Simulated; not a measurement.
Start of a relaxation of In2Se3:

```cif
data_structure
_symmetry_space_group_name_H-M 'P 1'
_symmetry_Int_Tables_number 1
_cell_length_a 5.1039
_cell_length_b 5.1039
_cell_length_c 6.4986
_cell_angle_alpha 90.000
_cell_angle_beta 90.000
_cell_angle_gamma 120.000
_cell_volume 146.61
loop_
_atom_site_label
_atom_site_type_symbol
_atom_site_fract_x
_atom_site_fract_y
_atom_site_fract_z
_atom_site_occupancy
In1 In 0.33333 0.66667 0.33562 1
In2 In 0.66667 0.33333 0.33562 1
Se1 Se 0.33333 0.66667 0.66185 1
Se2 Se 0.66667 0.33333 0.66185 1
Se3 Se 0.00000 0.00000 0.61133 1
```

These are results of DFT PBE, scalar-relativistic, plane waves, PAW, not measurements. Cutoff 420 eV, Gaussian smearing, Γ-centred meshes. Cell and atoms relax first on a coarse mesh and then on a finer one. In between, the cell is made exact in the group found at 0.06 Å. In metals the finer mesh still leaves noise of several meV/atom or more. The steps can't lower the symmetry of their start. No spin polarisation.

A guess keeps its type if space group and coordination stay and the shape of the cell changes little (axis ratios within about 15 %, angles within 6°); the volume may change.

**Question.** Will the relaxed cell still be of the starting type?

**Answer.** It doesn't keep its type. The symmetry goes from P6mm (No. 183) to P6/mmm (No. 191). The volume per atom shrinks by 5.9 %, from 29.3 to 27.6 Å³. The shortest distance goes from 2.12 Å (In–Se) to 2.92 Å (In–Se). Counting neighbours within 15 % of an atom's shortest distance, the start has In 1, Se 1/6 and the end In 8, Se 5/6. In detail, at the end In is surrounded by 5 Se at 2.92–3.02 Å and 3 In at 3.02 Å; Se on a site of symmetry -6m2 has 2 In at 2.92 Å and 3 Se at 3.02 Å; Se on a site of symmetry 6/mmm has 6 In at 3.02 Å.

```cif
data_structure
_symmetry_space_group_name_H-M 'P 1'
_symmetry_Int_Tables_number 1
_cell_length_a 5.2263
_cell_length_b 5.2263
_cell_length_c 5.8335
_cell_angle_alpha 90.000
_cell_angle_beta 90.000
_cell_angle_gamma 120.000
_cell_volume 137.99
loop_
_atom_site_label
_atom_site_type_symbol
_atom_site_fract_x
_atom_site_fract_y
_atom_site_fract_z
_atom_site_occupancy
In1 In 0.33333 0.66667 0.00000 1
In2 In 0.66667 0.33333 0.00000 1
Se1 Se 0.33333 0.66667 0.50000 1
Se2 Se 0.66667 0.33333 0.50000 1
Se3 Se 0.00000 0.00000 0.00000 1
```

The zero of energy is the elements' standard structures at the same level; no fitted shifts are applied.

**Question.** At what energy does it end?

**Answer.** +0.08 eV/atom. A positive value: parting into the elements would lower its energy.

The last run used a 12×12×8 mesh (in the run's order of axes) for its 5-atom cell and Gaussian smearing of 0.10 eV. The cell is a metal run without spin; a magnetic state may lie lower. The reference form of Se is held partly by dispersion forces, which this level lacks. Symmetry constrained the relaxation, so the result can be a saddle point.

In counts of neighbours, a slash parts the counts of unlike sites.

Wall times with 5 atoms in the input, where recorded: PBE single point, 7.5 s; PBE cell relaxation (2 runs), 95 s to 2.5 min each. They ran on one thread of AMD EPYC 7R13 (Zen 3). Launch command: `dft run input.yaml --threads 1 --pin off --max-ram 2560MiB --backend cpu --events-out ev --progress --plain --runs-dir out`. The times give a sense of scale, and aren't a controlled comparison. The hosts were shared, and the program was a development build.
